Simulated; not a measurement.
# The stack of 2H-WSe2 under 1T-CrSTe, shifted by a third of the diagonal between two gates

Aim: screening and gap of the neutral stack of 2H-WSe2 under 1T-CrSTe, shifted by a third of the diagonal between oppositely charged gates.

Method: plane-wave DFT, LDA, built-in PAW.

### Step 1. Starting point

The cell holds 6 atoms: 2 Se, 1 W, 1 Te, 1 Cr and 1 S. Cell: a = 3.343 Å, b = 3.343 Å, c = 51.014 Å, α = 90.0°, β = 90.0°, γ = 120.0°. Regions: layer 1: 2H-WSe2, 3 atoms (2 Se and 1 W); layer 2: 1T-CrSTe, 3 atoms (1 Te, 1 Cr and 1 S). Vacuum lies along c.

### Step 2. Relaxing the slab

The starting cell is a guess, so the in-plane lattice and the atoms are relaxed first, with the slab cut off from its images along the normal.

Contents of input.yaml:

```yaml
crystal:
  lattice:
    - [3.3425, 0.0, 0.0]
    - [-1.67125, 2.8946899121, 0.0]
    - [0.0, 0.0, 51.0139590301]
  atoms:
    - { symbol: Se, position: [0.3333333333, 0.6666666667, 0.4018507951] }
    - { symbol: W, position: [0.0, 0.0, 0.4385108389] }
    - { symbol: Se, position: [0.3333333333, 0.6666666667, 0.4751708825] }
    - { symbol: Te, position: [0.0, 0.0, 0.5378988116] }
    - { symbol: Cr, position: [0.3333333333, 0.6666666667, 0.5732561212], spin: 3.0 }
    - { symbol: S, position: [0.6666666667, 0.3333333333, 0.5981492049] }
  periodic: [true, true, false]
magnetization:
  spin_polarized: true
kpoints:
  mp_grid: { grid: [12, 12, 1] }
hamiltonian:
  xc: lda
scf:
  occupations: { method: fermi_dirac, width: 0.05 }
  convergence: { dr2_threshold: 1.0e-09 }
relax:
  f_tol: 0.004
  max_steps: 90
  cell: {}
output:
  write_potential: true
  write_density: true
  volumetric_format: npy
```

Command:

```bash
> dft run input.yaml --threads 4 --pin off --max-ram 12288MiB --backend cpu --events-out ev --progress --plain --runs-dir out
```

Numbers of over 12 decimals in the logs are rounded to 6 here.

Output:

```text
Warning: relax.cell: scf.convergence.dr2_threshold = 1e-9 eV is looser than the 1.49790833479e-10 eV advised for a relaxation that steers and ends on the stress (1e-10 eV for each atom of the cell: 6, times the square of relax.cell.stress_2d_tol = 0.05 N/m over 20.0 Å (the atoms' height at the walk's start and 5 Å past either face), 2.498e-2 GPa, over a crystal's default 0.05). What an SCF threshold leaves in a stress goes as its square root, and in the free energy as the threshold itself, and one threshold admits the most on a small cell: [figures from the program's tests cut] Set scf.convergence.dr2_threshold to 1.49790833479e-10 eV or tighter. [rest of the remark cut]
Engine: dft, aarch64-unknown-linux-gnu
Pseudopotentials: kind: paw
Pseudopotential: Se, paw, valence charge 16, recommended cutoff 420 eV (normal), Se.paw
Pseudopotential: W, paw, valence charge 14, recommended cutoff 420 eV (normal), W.paw
Pseudopotential: Te, paw, valence charge 16, recommended cutoff 420 eV (normal), Te.paw
Pseudopotential: Cr, paw, valence charge 14, recommended cutoff 420 eV (normal), Cr.paw
Pseudopotential: S, paw, valence charge 6, recommended cutoff 420 eV (normal), S.paw
Functional definition: SPW92
  exchange = slater_x
  correlation = pw_c
Crystal: 6 atoms, lattice volume = 493.586 Å³
Basis set: ecut = 420 eV, 9747 PW (Γ)
Bands: 51, of which v1, the nominal top of the filled ones, is band 41 counted from 1 (40 counted from 0)
Symmetry: 6 space group operations
Space group: P3m1 (ITA 156), of the structure as read, at distance tolerance 7.9e-5 Å
Magnetic group: BNS 156.49 (UNI 1279), of the structure as read, at distance tolerance 7.9e-5 Å
k-points: 19 of 144 (time reversal used)
Non-local potential: Se, projectors of the file, l = 0: 2, l = 1: 2, l = 2: 3, l = 3: 1
Non-local potential: W, projectors of the file, l = 0: 3, l = 1: 2, l = 2: 2, l = 3: 1
Non-local potential: Te, projectors of the file, l = 0: 2, l = 1: 2, l = 2: 2, l = 3: 2
Non-local potential: Cr, projectors of the file, l = 0: 3, l = 1: 2, l = 2: 3, l = 3: 1
Non-local potential: S, projectors of the file, l = 0: 2, l = 1: 2, l = 2: 2
PAW form: soft (Blöchl's): semilocal exchange-correlation on the pseudo side does not see the compensation charge
PAW frozen core: Se, regenerated for the run's functional, and the local potential with it (the file was generated under x = pbe(κ = 0.804, μ = 0.219515), c = pbe(β = 0.066725))
PAW frozen core: W, regenerated for the run's functional, and the local potential with it (the file was generated under x = pbe(κ = 0.804, μ = 0.219515), c = pbe(β = 0.066725))
PAW frozen core: Te, regenerated for the run's functional, and the local potential with it (the file was generated under x = pbe(κ = 0.804, μ = 0.219515), c = pbe(β = 0.066725))
PAW frozen core: Cr, regenerated for the run's functional, and the local potential with it (the file was generated under x = pbe(κ = 0.804, μ = 0.219515), c = pbe(β = 0.066725))
PAW frozen core: S, regenerated for the run's functional, and the local potential with it (the file was generated under x = pbe(κ = 0.804, μ = 0.219515), c = pbe(β = 0.066725))
PAW one-centre angular grid: Se, 590 points (default); XC on 64 Gauss nodes
PAW one-centre angular grid: W, 590 points (default); XC on 64 Gauss nodes
PAW one-centre angular grid: Te, 590 points (default); XC on 64 Gauss nodes
PAW one-centre angular grid: Cr, 590 points (default); XC on 64 Gauss nodes
PAW one-centre angular grid: S, 110 points (default); XC on 64 Gauss nodes
Initial density: superposition of atomic densities (neutral atoms: chi_scale 0, normalization atom)
Starting moments: Σ|m| = 3 μB on 1 of 6 sites
Initial wavefunctions: pseudopotential atomic-orbital guess
Functional: x = slater, c = lda
SCF iter   1: F=—  HF=-31919.845401 eV  |F-HF|=—  |Δ(HF+E_count)|=         —  Δρ=2.31e-2 (↑2.31e-2 ↓1.45e-2)  dr2=7.88e0  dr2_m=2.13e-1  M=2.310 μB ∫|m|=2.626 μB  β_m=0.30  ethr=3.10e-3  ⟨swp⟩=20.8  Hψ=13323  notcnv=0
Mixer restart at iter 1: flushing history
preconditioner: auto → LDOS  [metal: Δε(μ)=0.065 eV  Ē_g=8.168 eV  σ=0.050 eV  W_gap=0.30  n_scr=32 (ndim 8)  ℏωp=10.0 eV  f_vac=0.730  D(μ)=2.05/eV (n_scr^D=14)]
spin=Collinear: LDOS preconditioning applied to the charge; magnetization (m = ρ↑ − ρ↓) channel mixes plain (no charge-response kernel on spin).
SCF iter   2: F=—  HF=-31918.289944 eV  |F-HF|=—  |Δ(HF+E_count)|=    1.56e0  Δρ=1.15e-2 (↑1.15e-2 ↓9.03e-3)  dr2=2.36e0  dr2_m=6.14e-2  M=2.331 μB ∫|m|=2.686 μB  β_m=0.43  ethr=3.10e-3  ⟨swp⟩=3.4  Hψ=3919  notcnv=0  defer=61
SCF iter   3: F=—  HF=-31917.989203 eV  |F-HF|=—  |Δ(HF+E_count)|=   3.01e-1  Δρ=3.89e-3 (↑3.58e-3 ↓3.89e-3)  dr2=1.77e0  dr2_m=1.24e-2  M=2.307 μB ∫|m|=2.714 μB  β_m=0.37  ethr=2.88e-3  ⟨swp⟩=3.4  Hψ=3675  notcnv=0  defer=67
SCF iter   4: F=—  HF=-31917.919204 eV  |F-HF|=—  |Δ(HF+E_count)|=   7.00e-2  Δρ=2.97e-3 (↑2.69e-3 ↓2.97e-3)  dr2=8.50e-1  dr2_m=8.61e-3  M=2.303 μB ∫|m|=2.706 μB  β_m=0.31  ethr=2.16e-3  ⟨swp⟩=3.3  Hψ=3458  notcnv=0  defer=68
SCF iter   5: F=—  HF=-31917.861531 eV  |F-HF|=—  |Δ(HF+E_count)|=   5.77e-2  Δρ=1.65e-3 (↑1.40e-3 ↓1.65e-3)  dr2=1.32e-1  dr2_m=3.11e-3  M=2.293 μB ∫|m|=2.699 μB  β_m=0.45  ethr=1.04e-3  ⟨swp⟩=2.8  Hψ=2991  notcnv=0  defer=69
SCF iter   6: F=—  HF=-31917.856455 eV  |F-HF|=—  |Δ(HF+E_count)|=         —  Δρ=8.30e-4 (↑8.30e-4 ↓8.24e-4)  dr2=5.61e-2  dr2_m=6.35e-4  M=2.266 μB ∫|m|=2.665 μB  β_m=0.45  ethr=1.61e-4  ⟨swp⟩=3.1  Hψ=3210  notcnv=0  defer=70
SCF iter   7: F=—  HF=-31917.862266 eV  |F-HF|=—  |Δ(HF+E_count)|=   5.81e-3  Δρ=1.00e-3 (↑1.00e-3 ↓9.90e-4)  dr2=1.08e-1  dr2_m=2.83e-5  M=2.268 μB ∫|m|=2.671 μB  β_m=0.31  ethr=6.84e-5  ⟨swp⟩=3.1  Hψ=3631  notcnv=0  defer=74
SCF iter   8: F=—  HF=-31917.854242 eV  |F-HF|=—  |Δ(HF+E_count)|=   8.02e-3  Δρ=4.29e-4 (↑4.23e-4 ↓4.29e-4)  dr2=1.92e-2  dr2_m=2.71e-5  M=2.267 μB ∫|m|=2.670 μB  β_m=0.30  ethr=6.84e-5  ⟨swp⟩=2.7  Hψ=2791  notcnv=0  defer=71
SCF iter   9: F=—  HF=-31917.852428 eV  |F-HF|=—  |Δ(HF+E_count)|=   1.81e-3  Δρ=1.22e-4 (↑1.19e-4 ↓1.22e-4)  dr2=1.51e-3  dr2_m=7.43e-6  M=2.267 μB ∫|m|=2.669 μB  β_m=0.45  ethr=2.34e-5  ⟨swp⟩=2.1  Hψ=2561  notcnv=0  defer=71
SCF iter  10: F=—  HF=-31917.852309 eV  |F-HF|=—  |Δ(HF+E_count)|=   1.19e-4  Δρ=2.71e-5 (↑2.41e-5 ↓2.71e-5)  dr2=7.12e-5  dr2_m=9.91e-7  M=2.266 μB ∫|m|=2.669 μB  β_m=0.47  ethr=1.85e-6  ⟨swp⟩=2.2  Hψ=2956  notcnv=0  defer=71
[...]
relax step   7: F+E_penalty+E_count = -31918.78404343 eV  Δ(F+E_penalty+E_count) = -1.282e-3 eV  max|allowed force component| = 2.845e-2 eV/Å  Δτ_max = 0.0477 Å  P = +0.026 N/m  Ω = 480.126 Å³  energy of the carried Pulay correction = +9.593e-4 eV  fix = [c, alpha, beta]  reactions: c +0.000 N/m  (11 SCF iters, accepted)
[...]
relax step   8: F+E_penalty+E_count = -31918.78410068 eV  Δ(F+E_penalty+E_count) = -5.725e-5 eV  max|allowed force component| = 5.830e-3 eV/Å  Δτ_max = 0.0045 Å  P = -0.011 N/m  Ω = 480.406 Å³  energy of the carried Pulay correction = +9.391e-4 eV  fix = [c, alpha, beta]  reactions: c -0.000 N/m  (9 SCF iters, accepted)
[...]
relax step   9: F+E_penalty+E_count = -31918.78410336 eV  Δ(F+E_penalty+E_count) = -2.681e-6 eV  max|allowed force component| = 3.097e-3 eV/Å  Δτ_max = 0.0018 Å  P = +0.009 N/m  Ω = 480.427 Å³  energy of the carried Pulay correction = +9.376e-4 eV  fix = [c, alpha, beta]  reactions: c +0.000 N/m  (9 SCF iters, accepted)
Initial wavefunctions: pseudopotential atomic-orbital guess (no wavefunctions were taken with the density)
iter 1 solved again at ethr=2.29e-7 eV; its pass at ethr=3.10e-3 eV (dr2=1.88e-4 eV) is discarded
SCF iter   1: F=—  HF=-31918.783330 eV  |F-HF|=—  |Δ(HF+E_count)|=         —  Δρ=1.02e-5 (↑1.02e-5 ↓9.64e-6)  dr2=9.03e-7  dr2_m=2.56e-8  M=2.301 μB ∫|m|=2.623 μB  β_m=0.65  ethr=2.29e-7  ⟨swp⟩=6.5  Hψ=21947  notcnv=0
spin=Collinear: LDOS preconditioning applied to the charge; magnetization (m = ρ↑ − ρ↓) channel mixes plain (no charge-response kernel on spin).
SCF iter   2: F=—  HF=-31918.783211 eV  |F-HF|=—  |Δ(HF+E_count)|=   1.19e-4  Δρ=7.25e-6 (↑7.25e-6 ↓4.13e-6)  dr2=5.12e-7  dr2_m=1.86e-8  M=2.301 μB ∫|m|=2.623 μB  β_m=0.55  ethr=1.10e-9  ⟨swp⟩=4.1  Hψ=4899  notcnv=0
SCF iter   3: F=—  HF=-31918.783211 eV  |F-HF|=—  |Δ(HF+E_count)|=   1.06e-7  Δρ=2.00e-6 (↑1.74e-6 ↓2.00e-6)  dr2=2.20e-7  dr2_m=1.34e-9  M=2.301 μB ∫|m|=2.623 μB  β_m=0.53  ethr=6.24e-10  ⟨swp⟩=3.5  Hψ=3467  notcnv=0
SCF iter   4: F=—  HF=-31918.783211 eV  |F-HF|=—  |Δ(HF+E_count)|=   5.73e-8  Δρ=2.20e-6 (↑2.19e-6 ↓2.20e-6)  dr2=6.31e-7  dr2_m=3.14e-10  M=2.301 μB ∫|m|=2.623 μB  β_m=0.36  ethr=2.68e-10  ⟨swp⟩=2.9  Hψ=3250  notcnv=0  recentre
SCF iter   5: F=—  HF=-31918.783211 eV  |F-HF|=—  |Δ(HF+E_count)|=   6.23e-8  Δρ=6.17e-7 (↑5.24e-7 ↓6.17e-7)  dr2=5.29e-8  dr2_m=3.55e-10  M=2.301 μB ∫|m|=2.623 μB  β_m=0.28  ethr=2.68e-10  ⟨swp⟩=3.0  Hψ=2917  notcnv=0
SCF iter   6: F=—  HF=-31918.783211 eV  |F-HF|=—  |Δ(HF+E_count)|=   2.10e-9  Δρ=3.90e-7 (↑3.90e-7 ↓3.77e-7)  dr2=2.54e-9  dr2_m=3.70e-10  M=2.301 μB ∫|m|=2.623 μB  β_m=0.30  ethr=6.45e-11  ⟨swp⟩=3.0  Hψ=2892  notcnv=0
SCF iter   7: F=—  HF=-31918.783211 eV  |F-HF|=—  |Δ(HF+E_count)|=   5.66e-9  Δρ=2.21e-7 (↑2.06e-7 ↓2.21e-7)  dr2=1.44e-10  dr2_m=1.43e-10  M=2.301 μB ∫|m|=2.623 μB  β_m=0.46  ethr=3.10e-12  ⟨swp⟩=3.6  Hψ=3124  notcnv=0
SCF iter   8: F=-31918.783211 eV  HF=-31918.783211 eV  |F-HF|=7.49e-10  |Δ(HF+E_count)|=   2.22e-9  Δρ=1.11e-7 (↑3.91e-8 ↓1.11e-7)  dr2=1.84e-10  dr2_m=9.32e-12  M=2.301 μB ∫|m|=2.623 μB  ethr=1.00e-12  ⟨swp⟩=13.0  Hψ=14144  notcnv=0
SCF 10 converged in 8 iterations: F = -31918.783211 eV  dr2 = 1.84e-10
relax step  10: F+E_penalty+E_count = -31918.78321137 eV  Δ(F+E_penalty+E_count) = +8.920e-4 eV  max|allowed force component| = 3.046e-3 eV/Å  Δτ_max = 0.0000 Å  P = +0.002 N/m  Ω = 480.427 Å³  fix = [c, alpha, beta]  reactions: c +0.000 N/m  stress off target by 2.10e-3 N/m on what of the cell is left free  SCF on the basis re-selected at this cell (its energy is not comparable with the rows above)  (8 SCF iters)
basis re-selected at this cell: Δ(F+E_penalty+E_count) = +8.920e-4 eV, ΔP = -0.007 N/m vs the last step (what re-selecting the basis moved, of the pressure what is left beyond the Pulay correction that the steps carried, after the strain that the cell walked since its last selection, with what the two solves' SCF thresholds leave and, on support functions, any second-order correction that the steps lacked; it is no m [...]
WARN: The output density's exchange-correlation potential varies sharply where the density is thin. Do not read a vacuum level from v_tot or v_xc, or from such a field of the output density. On a cell that repeats whose density bears no net charge and no dipole along the vacuum's axis use v_es (v_loc + v_h of the components); under efield.dipole_correction with no amplitude use v_es + v_field, which holds any externa [...]
SCF converged after 8 iterations
Magnetization: 2.3012 μB (42.1506 up, 39.8494 down)
Absolute magnetization: 2.6239 μB (∫|ρ↑−ρ↓|, with the PAW one-centre terms)
Spin contamination: 0.1100 ħ² per cell (⟨S²⟩ above its minimum at these occupations)
Per-site moments (μB) at R_I (Å): [(0.000274996, 1.038057), (0.0027621, 1.038057), (0.000638072, 1.039137), (-0.068551, 1.112473), (2.038988, 0.922465), (-0.016193, 0.922465)]
Free energy (F): -31918.783211 eV
Harris-Foulkes:  -31918.783211 eV  (|F-HF|=7.49e-10)
Internal energy: -31918.771170 eV  (E = F + TS)
E sigma→0 (E₀):  -31918.777191 eV
Entropy (-TS):   -0.012042 eV (-2.007 meV/atom)
Fermi energy:    -5.174164 eV
--- Per-component energies (eV) ---
  E_band       = -2732.604871
  E_kinetic    = 1327.957181
  E_local      = -581580.270705  (includes V_loc(G=0)·N_el)
  E_nonlocal   = -1359.382616
  E_hartree    = 290012.140368
  E_xc         = -833.436839
  E_vxc        = -809.563409  (∫ρ·V_xc dr)
  E_paw        = -18186.310799  (= ΣΔE_a)
  E_vpaw       = -335.625608  (= ΣTr[D̂ρ^β])
  E_aug_tail   = -0.001140  (compensation charges beyond the density's cutoff)
  E_ewald      = 278694.618518
  E_core_change = 5.914861  (= ΣΔE_core)
  E_smearing   = -0.012042  (= −TS)
  E_closure    = 0.000000  (closes the sum)
  Σ components = -31918.783211   (vs F -31918.783211, Δ=0.00e0)
--- Forces (eV/Å), atoms counted from 1 ---
  atom   1  Se     0.00000000    -0.00000000    -0.00012556
  atom   2  W      0.00000000     0.00000000     0.00045485
  atom   3  Se     0.00000000    -0.00000000    -0.00041416
  atom   4  Te    -0.00000000     0.00000000     0.00009135
  atom   5  Cr    -0.00000000    -0.00000000    -0.00307651
  atom   6  S      0.00000000    -0.00000000     0.00288539
  max |Σ_I F_I| component: 1.85e-4 eV/Å
--- 2D stress c σ (N/m, compression-positive) ---
        0.002098      -0.000000       0.000000
        0.000000       0.002098       0.000000
        0.000000       0.000000       0.000000
  P = ½ c Tr σ = 0.0021 N/m
--- Band table (eV; the first three rows and the last of 38) ---
  k-point 0 ↑: bands = [... 37 lower, -6.4809, -6.4809, -5.8392, -5.2325, -3.5168, -3.5168, -2.7616, -2.7616, ... 6 higher]
  k-point 1 ↑: bands = [... 37 lower, -6.5687, -6.5256, -5.9008, -5.3290, -3.8190, -3.5701, -2.9969, -2.9450, ... 6 higher]
  k-point 2 ↑: bands = [... 37 lower, -6.7797, -6.6103, -6.1832, -5.6442, -4.4750, -3.7886, -3.4917, -3.2519, ... 6 higher]
  k-point 18 ↓: bands = [... 37 lower, -7.7334, -7.5367, -5.7684, -4.2091, -4.1984, -3.9315, -3.8975, -2.8702, ... 6 higher]
  the weakly bound empty levels are not read free of the cell's end (no_gap_told)
--- Relaxed structure (9 steps of the walk, 9 accepted, 1 SCFs on fresh bases) ---
  F+E_penalty+E_count = -31918.78321137 eV   max|allowed force component| = 3.046e-3 eV/Å   (the final SCF, on the basis selected at the relaxed cell)
  cell:  # Å, volume = 480.4268 Å³
    - [3.297644, 0.0, 0]
    - [-1.648822, 2.855843, 0]
    - [0, 0, 51.0139590301]
  atoms:
    - { symbol: Se, position: [0.333333, 0.666667, 0.406945] }
    - { symbol: W, position: [-8.556879074445601e-17, 1.7475732792751854e-17, 0.439203] }
    - { symbol: Se, position: [0.333333, 0.666667, 0.471539] }
    - { symbol: Te, position: [-8.801795316783749e-17, 1.74757327927518e-17, 0.536423] }
    - { symbol: Cr, position: [0.333333, 0.666667, 0.573866] }
    - { symbol: S, position: [0.666667, 0.333333, 0.596861] }
```

Wall time 5.2 min (4 threads of Arm Neoverse V2, shared host); peak memory 1.4 GiB; 20 min of CPU time.

Relaxation path:

| step | energy less that of the first step (eV) | largest force component (eV/Å) | volume (Å³) |
| --- | --- | --- | --- |
| 1 | 0.0000 | 3.1461 | 493.59 |
| 2 | -0.8698 | 0.7601 | 488.96 |
| 3 | -0.9152 | 0.3278 | 475.93 |
| 4 | -0.9255 | 0.1603 | 479.36 |
| 5 | -0.9294 | 0.0696 | 479.65 |
| 6 | -0.9305 | 0.0178 | 479.95 |
| 7 | -0.9317 | 0.0285 | 480.13 |
| 8 | -0.9318 | 0.0058 | 480.41 |
| 9 | -0.9318 | 0.0031 | 480.43 |
| 10* | -0.9309 | 0.0030 | 480.43 |

Relaxation steps marked * repeat the geometry before them on a plane-wave basis chosen anew for their cell, so energy and pressure can jump there.

Forces are held to the 6 operations that the run works with; a distortion that breaks them can't arise in this run.

| cell as run | before | after | change |
| --- | --- | --- | --- |
| a (Å) | 3.343 | 3.298 | -1.3 % |
| b (Å) | 3.343 | 3.298 | -1.3 % |

The atoms that moved most (Å, along periodic axes as changes of fractional coordinates times the final cell, across vacuum about the mean position):

| atom | dx | dy | dz | length |
| --- | --- | --- | --- | --- |
| Se1 | 0.000 | 0.000 | 0.260 | 0.260 |
| Se3 | 0.000 | 0.000 | -0.185 | 0.185 |
| Te4 | 0.000 | 0.000 | -0.075 | 0.075 |
| S6 | 0.000 | 0.000 | -0.066 | 0.066 |
| W2 | 0.000 | 0.000 | 0.035 | 0.035 |
| Cr5 | 0.000 | 0.000 | 0.031 | 0.031 |

The relaxed structure:

```xyz
6
Lattice="3.2976 0.0000 0.0000 -1.6488 2.8558 0.0000 0.0000 0.0000 51.0140" Properties=species:S:1:pos:R:3
Se    0.0000    1.9039   20.7599
W     0.0000    0.0000   22.4055
Se    0.0000    1.9039   24.0551
Te    0.0000    0.0000   27.3651
Cr    0.0000    1.9039   29.2752
S     1.6488    0.9519   30.4482
```

This step gave:

```
energy at zero smearing : -31918.7772 eV
total moment            : 2.301 μB
site moments            : 2.75e-4, 0.002762, 6.38e-4, -0.06855, 2.039, -0.01619 μB
```

Site moment by atom:

| atom | site moment (μB) |
| --- | --- |
| Se1 | 0.00 |
| W2 | 0.00 |
| Se3 | 0.00 |
| Te4 | -0.07 |
| Cr5 | 2.04 |
| S6 | -0.02 |

The lattice constant a goes from 3.343 to 3.298 Å.

(Part 1 of 4 ends here.)

[Logs are printed without paths, hosts, clocks, repeated set-up lines and the standing remarks that a program may print on its own settings, such as how far it seeks lower states.]

[Hosts, paths, dates, database ids (printed as entryN), source tags and the programs' standing remarks are cut or masked in the printed files.]

[Maps of the electrostatic potential energy from the program leave out the sawtooth potential of an applied field or a dipole correction, so their vacuum need not be flat; planar profiles and work functions include it.]
